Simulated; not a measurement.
Steps from a short run of molecular dynamics on a 2×2×2 supercell (16 atoms) of MgO (zincblende), relaxed with r2SCAN; forces from PBEsol in a PAW code, 4×4×4 mesh, Fermi-Dirac smearing of 0.190 eV, Langevin thermostat and barostat (NPT), set at 2200 K. Spin polarisation is off, nuclei are classical, and the run is far too short for thermal averages. The structure comes from a prototype and may be hypothetical.

Q: At 12 fs the positions in Å are
```
cell (Å): 0.000 4.566 4.566; 4.566 0.000 4.566; 4.566 4.566 0.000
Mg   0.119  -0.059  -0.070
O    1.152   1.023   1.035
Mg   2.315   2.343   0.118
O    3.315   3.398   1.226
Mg   2.091  -0.082   2.191
O    3.488   1.159   3.284
Mg   4.552   2.306   2.371
O    5.751   3.666   3.307
Mg  -0.006   2.140   2.360
O    1.130   3.420   3.538
Mg   2.291   4.747   2.300
O    3.465   5.659   3.484
Mg   2.456   2.318   4.513
O    3.395   3.334   5.733
Mg   4.579   4.674   4.637
O    5.694   5.708   5.563
```
What are the forces, and how far does the free energy (smearing included) lie above that of step 0, with the atoms on their sites?

A: 172.1 meV an atom; forces in eV/Å:
```
cell (Å), as above: 0.000 4.566 4.566; 4.566 0.000 4.566; 4.566 4.566 0.000
Mg  -3.088   0.814   0.693
O   -0.432   2.021   0.341
Mg  -0.859  -0.546  -1.418
O    1.339   1.348   0.396
Mg   5.015   2.404  -2.521
O   -0.809  -1.405   1.305
Mg   1.041   1.135  -1.679
O   -3.358  -4.207   4.496
Mg   0.832   1.379  -0.744
O    1.479  -1.423  -2.361
Mg  -0.696  -1.544  -0.396
O   -1.132   0.934   0.234
Mg  -1.438  -1.080  -0.693
O    1.305   0.690   0.650
Mg  -0.828  -2.288  -0.557
O    1.628   1.768   2.254
```

Q: At 18 fs the positions in Å are
```
cell (Å): 0.000 4.568 4.568; 4.568 0.000 4.568; 4.568 4.568 0.000
Mg   0.155  -0.065  -0.095
O    1.139   1.008   0.986
Mg   2.310   2.379   0.154
O    3.293   3.422   1.249
Mg   2.103  -0.076   2.112
O    3.482   1.128   3.235
Mg   4.556   2.315   2.408
O    5.669   3.681   3.401
Mg   0.013   2.099   2.379
O    1.135   3.397   3.516
Mg   2.309   4.826   2.299
O    3.428   5.693   3.495
Mg   2.502   2.318   4.469
O    3.456   3.302   5.796
Mg   4.596   4.694   4.677
O    5.760   5.710   5.518
```
What are the forces, and how far does the free energy (smearing included) lie above that of step 0, with the atoms on their sites?

A: 172.6 meV an atom; forces in eV/Å:
```
cell (Å), as above: 0.000 4.568 4.568; 4.568 0.000 4.568; 4.568 4.568 0.000
Mg  -3.731   0.429   0.304
O   -0.121   2.372   0.798
Mg  -1.083  -0.616  -1.753
O    1.851   1.392   0.676
Mg   2.927   0.014   0.755
O   -0.750  -1.441   1.278
Mg   1.053   1.437  -1.984
O   -0.621  -2.338   1.026
Mg   0.929   1.530  -0.736
O    1.707  -1.405  -2.182
Mg  -0.900  -2.150  -0.741
O   -0.521   0.789   1.066
Mg  -1.261  -0.753  -0.155
O    0.526   0.555  -0.194
Mg  -1.590  -2.140  -0.742
O    1.585   2.324   2.584
```

Q: At 24 fs the positions in Å are
```
cell (Å): 0.000 4.573 4.573; 4.573 0.000 4.573; 4.573 4.573 0.000
Mg   0.138  -0.060  -0.121
O    1.132   1.019   0.943
Mg   2.280   2.407   0.142
O    3.290   3.486   1.277
Mg   2.168  -0.089   2.033
O    3.464   1.081   3.219
Mg   4.593   2.336   2.437
O    5.570   3.650   3.538
Mg   0.033   2.087   2.386
O    1.172   3.344   3.457
Mg   2.321   4.870   2.286
O    3.393   5.745   3.523
Mg   2.539   2.312   4.441
O    3.539   3.315   5.875
Mg   4.591   4.704   4.695
O    5.864   5.766   5.523
```
What are the forces, and how far does the free energy (smearing included) lie above that of step 0, with the atoms on their sites?

A: 149.1 meV an atom; forces in eV/Å:
```
cell (Å), as above: 0.000 4.573 4.573; 4.573 0.000 4.573; 4.573 4.573 0.000
Mg  -2.871  -0.668  -0.409
O    0.097   1.754   1.245
Mg  -0.592   0.033  -1.017
O    1.837   0.460   0.006
Mg   1.191  -0.296   2.266
O   -0.069  -0.774   0.677
Mg   0.210   0.893  -1.852
O    1.384  -1.759  -1.451
Mg   0.960   1.159  -0.549
O    0.939  -0.087  -0.932
Mg  -0.675  -2.338  -0.367
O   -0.106   0.600   1.111
Mg  -0.893  -0.329   0.300
O   -0.256   0.276  -1.265
Mg  -1.036  -0.504   0.504
O   -0.119   1.580   1.736
```

Q: At 42 fs the positions in Å are
```
cell (Å): 0.000 4.590 4.590; 4.590 0.000 4.590; 4.590 4.590 0.000
Mg  -0.054  -0.060  -0.195
O    1.175   1.078   0.914
Mg   2.177   2.575   0.074
O    3.526   3.743   1.367
Mg   2.431  -0.156   2.058
O    3.432   0.860   3.221
Mg   4.614   2.392   2.435
O    5.526   3.481   3.682
Mg   0.139   2.125   2.347
O    1.428   3.233   3.321
Mg   2.325   4.798   2.229
O    3.393   5.916   3.626
Mg   2.605   2.261   4.391
O    3.717   3.384   5.937
Mg   4.546   4.724   4.778
O    5.903   6.116   5.803
```
What are the forces, and how far does the free energy (smearing included) lie above that of step 0, with the atoms on their sites?

A: 192.2 meV an atom; forces in eV/Å:
```
cell (Å), as above: 0.000 4.590 4.590; 4.590 0.000 4.590; 4.590 4.590 0.000
Mg   1.976  -1.265   1.345
O    0.030  -0.281   0.941
Mg   1.601  -1.661   1.071
O    0.562  -1.714  -2.142
Mg  -3.193   0.540   0.308
O    0.628   2.402   0.625
Mg  -0.287   0.042  -1.422
O    0.229   1.280  -1.224
Mg   0.300  -0.455   0.082
O   -0.984   1.737  -0.293
Mg  -0.552   0.477   2.159
O    0.390  -0.113  -0.178
Mg  -0.580  -0.243   1.642
O   -0.010  -0.751  -2.102
Mg   0.428   1.017  -0.373
O   -0.538  -1.011  -0.440
```

Q: At 66 fs the positions in Å are
```
cell (Å): 0.000 4.611 4.611; 4.611 0.000 4.611; 4.611 4.611 0.000
Mg   0.167  -0.039  -0.138
O    1.419   0.938   1.092
Mg   2.246   2.548  -0.039
O    3.759   3.705   1.070
Mg   2.345  -0.231   2.192
O    3.561   1.056   3.313
Mg   4.481   2.477   2.379
O    5.679   3.714   3.467
Mg   0.280   2.088   2.279
O    1.667   3.269   3.167
Mg   2.354   4.772   2.322
O    3.447   6.024   3.642
Mg   2.607   2.202   4.562
O    3.772   3.281   5.616
Mg   4.572   4.864   4.746
O    5.888   6.128   6.111
```
What are the forces, and how far does the free energy (smearing included) lie above that of step 0, with the atoms on their sites?

A: 168.1 meV an atom; forces in eV/Å:
```
cell (Å), as above: 0.000 4.611 4.611; 4.611 0.000 4.611; 4.611 4.611 0.000
Mg   1.372   0.516  -1.160
O   -0.900   1.633  -1.271
Mg   0.193  -0.167   0.962
O   -2.826  -0.690   0.895
Mg   1.359  -0.172   0.351
O    0.162  -0.914   0.295
Mg   0.518   0.502  -0.058
O    0.019  -0.155   0.903
Mg  -0.338   0.510   0.002
O   -1.687  -0.301   1.148
Mg   1.499   0.590  -0.143
O    1.102  -0.622  -1.410
Mg  -1.169  -0.046   0.242
O   -0.026   0.598   1.329
Mg   0.564  -0.293   0.117
O    0.156  -0.988  -2.203
```

Q: At 72 fs the positions in Å are
```
cell (Å): 0.000 4.615 4.615; 4.615 0.000 4.615; 4.615 4.615 0.000
Mg   0.254  -0.042  -0.137
O    1.460   0.946   1.094
Mg   2.299   2.529  -0.046
O    3.725   3.648   1.035
Mg   2.326  -0.270   2.193
O    3.611   1.093   3.372
Mg   4.434   2.507   2.372
O    5.706   3.813   3.466
Mg   0.334   2.086   2.256
O    1.663   3.239   3.184
Mg   2.398   4.829   2.321
O    3.513   6.008   3.582
Mg   2.561   2.223   4.603
O    3.715   3.244   5.595
Mg   4.621   4.914   4.713
O    5.928   6.046   6.068
```
What are the forces, and how far does the free energy (smearing included) lie above that of step 0, with the atoms on their sites?

A: 161.1 meV an atom; forces in eV/Å:
```
cell (Å), as above: 0.000 4.615 4.615; 4.615 0.000 4.615; 4.615 4.615 0.000
Mg   0.186   0.138  -0.801
O   -0.714   1.501  -1.440
Mg   0.098   0.118   0.602
O   -1.885   0.037   0.146
Mg   2.277   0.292   0.040
O    0.056  -1.126   0.153
Mg   1.281  -0.109   0.231
O   -0.328  -1.284   1.066
Mg  -0.687   0.683  -0.093
O   -1.306   0.842   0.690
Mg   1.387  -0.934   0.303
O    0.441  -0.159  -1.108
Mg  -0.952  -0.936  -0.514
O    0.957   1.597   1.773
Mg   0.368  -0.972   0.796
O   -1.180   0.312  -1.845
```

Run time: the PBEsol dynamics run behind this (16 atoms in its input) was stopped at its time limit after 7.6 min of wall time on 4 threads (processor not recorded). Command: `dft run input.yaml --threads 4 --pin off --max-ram 3686MiB --backend cpu --events-out ev --progress --plain --runs-dir out`. The program was a development build.
